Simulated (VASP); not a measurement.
AlGaN2: relaxation of cell and atoms with PBE

AlGaN2:

```
Al Ga N
1.0
     3.17105    0.00000    0.00000
    -1.58553    2.74621    0.00000
     0.00000    0.00000    5.13200
Al Ga N
1 1 2
Direct
  0.00000 0.00000 0.99961
  0.33333 0.66667 0.50156
  0.00000 0.00000 0.37081
  0.33333 0.66667 0.88796
```

The cell was built by a generator and needn't be a form met in nature.

```
Program                : VASP 6.6.1
Task                   : relaxation of cell and atoms
Functional             : PBE
Potentials or basis    : VASP PAW PBE potentials, release 64 (Al, Ga_d, N)
Cutoff                 : 520 eV
k mesh                 : 10 × 10 × 6
Occupations            : gaussian, width 0.03 eV
Spin                   : no spin polarisation
Further INCAR settings : ALGO = Normal; EDIFF = 1e-06; IBRION = 2; EDIFFG = -0.01; NSW = 90; ISIF = 3
```

```json
{
 "Relaxed volume": "11.20 Å³/atom",
 "Relaxed cell": "a = 3.171 Å, b = 3.171 Å, c = 5.142 Å, α = 90.00°, β = 90.00°, γ = 120.00°",
 "Space group after relaxing (to 0.05 Å)": "P3m1 (No. 156)",
 "Energy gained by relaxing": "0.1 meV/atom",
 "Ionic steps": "11",
 "Pressure after relaxing": "0.1 GPa",
 "Largest force after relaxing": "0.006 eV/Å",
 "Band gap on the k mesh": "2.70 eV, direct"
}
```

Forces in eV/Å, atoms in the order of the input:
```
Al   0.000  0.000 -0.006
Ga   0.000  0.000 -0.005
N    0.000  0.000  0.006
N    0.000  0.000  0.004
```

The path:
```tsv
step	energy change (eV)	largest force (eV/Å)	pressure (GPa)	volume (Å³)
1	0.0000	0.0299	0.42	44.69
2	-0.0002	0.0216	-0.39	44.88
3	-0.0002	0.0178	-0.03	44.81
4	-0.0002	0.0167	-0.12	44.82
5	-0.0003	0.0123	0.00	44.81
6	-0.0003	0.0113	-0.04	44.80
7	-0.0003	0.0135	-0.01	44.80
8	-0.0003	0.0141	-0.04	44.80
9	-0.0003	0.0136	-0.03	44.80
10	-0.0003	0.0134	-0.03	44.80
11	-0.0003	0.0064	0.07	44.79
```

Final structure:
```yaml
crystal:
  lattice:
    - [3.17147, 0.00000, 0.00000]
    - [-1.58574, 2.74657, 0.00000]
    - [0.00000, 0.00000, 5.14193]
  atoms:
    - { symbol: Al, position: [0.00000, 0.00000, 0.99985] }
    - { symbol: Ga, position: [0.33333, 0.66667, 0.50183] }
    - { symbol: N, position: [0.00000, 0.00000, 0.37074] }
    - { symbol: N, position: [0.33333, 0.66667, 0.88752] }
```

Levels at points of the mesh, in eV from the valence-band top:
| k point | band 11 | band 12 | band 13 | band 14 | band 15 | band 16 |
| --- | --- | --- | --- | --- | --- | --- |
| (0.00, 0.00, 0.00) | -0.12 | 0.00 | 0.00 | 2.70 | 5.37 | 9.53 |
| (0.50, 0.00, 0.00) | -2.39 | -2.03 | -0.85 | 5.18 | 5.77 | 6.63 |
| (0.00, 0.00, 0.50) | -0.89 | -0.21 | -0.21 | 4.74 | 5.48 | 8.80 |
| (0.50, 0.00, 0.50) | -1.79 | -1.59 | -1.40 | 4.46 | 5.01 | 7.62 |

Wall time 47 s on 8 MPI ranks on Intel(R) Xeon(R) Platinum 8488C (Sapphire Rapids), with other jobs on the host, peak memory 0.22 GiB a rank.
